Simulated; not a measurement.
The elements of this relaxed trial crystal are hidden behind letters.

```
lattice vectors (Å)
  -3.3408    3.3408    5.6792
   3.3408   -3.3408    5.6792
   3.3408    3.3408   -5.6792
fractional positions
X 0.0000 0.0000 0.0000
X 0.5000 0.5000 0.0000
Z 0.3571 0.1429 0.5000
Z 0.6429 0.8571 0.5000
Z 0.8571 0.3571 0.2142
Z 0.1429 0.6429 0.7858
Z 0.7500 0.7500 0.0000
Z 0.2500 0.2500 0.0000
Q 0.5046 0.0046 0.2016
Q 0.4954 0.9954 0.7984
Q 0.1970 0.6970 0.2016
Q 0.8030 0.3030 0.7984
Q 0.9954 0.1970 0.5000
Q 0.3030 0.5046 0.5000
Q 0.6970 0.4954 0.5000
Q 0.0046 0.8030 0.5000
```

These are results of DFT PBE, scalar-relativistic, plane waves, PAW, not measurements. Cutoff 420 eV, Γ-centred 8×8×8 mesh (16-atom cell), Gaussian smearing of 0.10 eV, no spin polarisation.

```
Space group                               : I4/mcm (No. 140)
Conventional cell                         : a = 6.682 Å, c = 11.358 Å
Volume per atom                           : 15.85 Å³
Density                                   : 14.86 g/cm³
Energy over the elements                  : +0.24 eV/atom
Gap on the 8×8×8 mesh of the 16-atom cell : 0 eV (a metal)
```

Energies are uncorrected and count from the elements' standard states at the same level.

Q: X is a d-block element of period 6, Z is a p-block element of period 4 and Q is a d-block element of period 6. Which elements are they?

A: X = Ta, Z = Ge, Q = W, so the formula is TaGe3W4. Density times volume gives a mean mass of 14.86 × 15.85/1.6605 = 141.8 u per atom, and this set has 141.8 u. Ta is surrounded by 4 Ge at 2.57 Å, 2 Ge at 2.84 Å and 8 W at 3.09 Å; around Ge on a site of symmetry m2m lie 2 Ta at 2.57 Å, 6 W at 2.62–2.63 Å and 1 Ge at 2.70 Å; W has 5 Ge at 2.62–2.77 Å, 4 W at 2.82–2.96 Å and 2 Ta at 3.09 Å; 1 more site not described. Other sets within the hints have nearly the same mass, so mass alone doesn't settle it; this one was computed.

These runs have no spin–orbit coupling, which can matter for Ta and W. Symmetry constrained the relaxation, so the result can be a saddle point. Another cell of the same search, in I4/mcm, lies 134 meV/atom lower, so this cell isn't the stable form at this level.

Run times: 3 of the runs behind this (PBE cell relaxation; inputs of 16 atoms) needed 4.1 to 15 min of wall time each, on one thread of Arm Neoverse V2. Launch command: `dft run input.yaml --threads 1 --pin off --max-ram 2560MiB --backend cpu --events-out ev --progress --plain --runs-dir out`. The hosts were shared, and the program was a development build.
